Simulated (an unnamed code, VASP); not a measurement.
# One calculation of Si, two programs

```
CELL_PARAMETERS angstrom
3.84720 0.00000 0.00000
-1.92360 3.33177 0.00000
0.00000 0.00000 18.44470
ATOMIC_POSITIONS crystal
Si 0.33333 0.66667 0.27963
Si 0.66667 0.33333 0.24397
Si 0.00000 0.00000 0.45076
Si 0.33333 0.66667 0.41508
```

Alike in both runs: functional PBE; dispersion D3(BJ); k mesh 9 × 9 × 1; occupations gaussian, width 0.1 eV; no spin polarisation.

The unnamed code relaxed the structure, and its values are those at the end. VASP's run is a single point on that final structure, the one shown.

```csv
,VASP,unnamed code
version,VASP 6.6.1,unnamed code
potentials or method,"VASP PAW PBE potentials, release 64 (Si)","scalar-relativistic, plane waves, PAW"
plane-wave cutoff (eV),520,420
valence electrons in the cell,16,16
```

```tsv
	VASP	unnamed code	unnamed code less VASP
gap on the k mesh at the Fermi level (eV)	none	none	-
rms of the force components (eV/Å)	0.004	0.001	-0.0037
work function, face that differs most (eV)	4.84	4.84	-0.003
```

A gap of «none» marks a metal or a gap that the smearing closes. The unnamed code warned: «dispersion_switch_in_reach».

Time and hardware:

|  | unnamed code | VASP |
| --- | --- | --- |
| wall time | 53 s | not given |
| run on | 1 thread | 1 core |
| processor | Intel Xeon Platinum 8175M (Skylake/Cascade Lake) | Intel Xeon Platinum 8488C (Sapphire Rapids) |
| launch command | `dft run input.yaml --threads 1 --pin off --max-ram 3072MiB --backend cpu --events-out ev --progress --plain --runs-dir out` | `mpirun -np 1 vasp_std > vasp.out` |

Each time is that of a single run on a host shared with other jobs, which can slow it. The unnamed code's time covers its whole relaxation, of 12 steps. The unnamed code was a development build.
